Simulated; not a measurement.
Relaxing PtI₃

The calculation used an electronic-structure code, DFT PBE, scalar-relativistic, plane waves, PAW. Cutoff 420 eV, Γ-centred k mesh, Gaussian smearing, no spin polarisation in the final step.

The start puts PtI₃ on the Cu3Au (L1_2) structure type (Pm-3m, No. 221), with Pt in place of Au, I in place of Cu, at a guessed volume.

```yaml
crystal:
  lattice:
    - [5.17997, 0.00000, 0.00000]
    - [0.00000, 5.17997, 0.00000]
    - [0.00000, 0.00000, 5.17997]
  atoms:
    - { symbol: Pt, position: [0.00000, 0.00000, 0.00000] }
    - { symbol: I, position: [0.00000, 0.50000, 0.50000] }
    - { symbol: I, position: [0.50000, 0.00000, 0.50000] }
    - { symbol: I, position: [0.50000, 0.50000, 0.00000] }
```

Steps on the 10×10×10 mesh (4 atoms). 5 of 6 steps are shown, and the free energy counts from the last. Trial steps that were taken back and renewals of the plane-wave basis can be among the rows.

| step | ΔF (meV/atom) | V (Å³/atom) | P (GPa) |
| --- | --- | --- | --- |
| 1 | 83.0 | 34.75 | -3.79 |
| 2 | 14.8 | 31.21 | -2.08 |
| 3 | 5.5 | 27.76 | 1.73 |
| 4 | -0.8 | 29.08 | -0.07 |
| 6 | 0.0 | 29.02 | -0.01 |

A final relaxation ran on a 10×10×10 mesh. The relaxed crystal, Pm-3m (No. 221):

```
Pt I
1.0
     4.87834    0.00000    0.00000
     0.00000    4.87834    0.00000
     0.00000    0.00000    4.87834
Pt I
1 3
Direct
  0.00000 0.00000 0.00000
  0.00000 0.50000 0.50000
  0.50000 0.00000 0.50000
  0.50000 0.50000 0.00000
```

```
Volume per atom          : 29.02 Å³
Density                  : 8.24 g/cm³
Energy over the elements : 1.08 eV/atom
Gap on the 10×10×10 mesh : 0 eV (a metal)
```

The zero of energy is the elements' standard structures at the same level; no fitted shifts are applied.

The final run used a 10×10×10 mesh on its 4-atom cell and 0.10 eV smearing. The k mesh leaves about 4 meV/atom of noise in metals. Spin–orbit coupling is left out.

Symmetry constrained the relaxation, so the result can be a saddle point.

Cost: 5 timed runs behind this took 3 to 97 s of wall time each (median 13 s), on one thread of Arm Neoverse V2 (where recorded). Of these: PBE single point, 3 s; PBE cell relaxation (2 runs), 33 to 97 s each. Launch command of the longest: `dft run input.yaml --threads 1 --pin off --max-ram 2560MiB --backend cpu --events-out ev --progress --plain --runs-dir out`. Each time covers all that its run computed. Some hosts were shared, so the times are rough. The program was a development build.
